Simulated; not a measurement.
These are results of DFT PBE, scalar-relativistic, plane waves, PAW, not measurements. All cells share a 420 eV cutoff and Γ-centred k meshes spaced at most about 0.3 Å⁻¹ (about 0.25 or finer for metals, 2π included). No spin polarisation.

These are static total energies at zero pressure.

Compare these two cells of CdTeSe3, each relaxed at this level.

A.

Space group Pm-3m (No. 221). a = 5.179 Å, b = 5.179 Å, c = 5.179 Å, α = 90.00°, β = 90.00°, γ = 90.00°
```
atom  site  symmetry       x       y       z
  Cd    1a      m-3m  0.0000  0.0000  0.0000
  Te    1b      m-3m  0.5000  0.5000  0.5000
  Se    3d    4/mm.m  0.5000  0.0000  0.0000
```

B.

Space group Pm-3m (No. 221). a = 5.363 Å, b = 5.363 Å, c = 5.363 Å, α = 90.00°, β = 90.00°, γ = 90.00°
| atom | site | symmetry | x | y | z |
| --- | --- | --- | --- | --- | --- |
| Cd | 1a | m-3m | 0.0000 | 0.0000 | 0.0000 |
| Te | 1b | m-3m | 0.5000 | 0.5000 | 0.5000 |
| Se | 3c | 4/mm.m | 0.0000 | 0.5000 | 0.5000 |

Question: Which arrangement of the elements on these sites is preferred, and by what margin?

Answer: B is lower, by 159 meV/atom. The two share one framework of sites and differ in which element sits where. A has the cubic perovskite type, space group Pm-3m (No. 221), 27.8 Å³/atom and no gap on its mesh; B has the cubic perovskite type, space group Pm-3m (No. 221), 30.8 Å³/atom and no gap. Counting Se atoms around Cd and Te (those within 1.25 times the shortest such distance or 1.15 times the sum of covalent radii; the shortest distance is added where it is long for a bond), A has Cd 6, Te 12 from 3.7 Å and B has Cd 12 from 3.8 Å, Te 6. The lower one is the more open, so pressure narrows the difference. Even the lower one lies +0.40 eV/atom against the reference forms of the elements (uncorrected), so neither is stable at this level. Both come from invented guesses. The lowest form computed isn't among them: it has space group P4mm (No. 99), 36.9 Å³/atom and lies 0.38 eV/atom below the best shown.

These runs have no spin–orbit coupling, which can matter for Te. The zero gap of Pm-3m at 30.8 Å³/atom may come from the functional, which often closes small gaps.
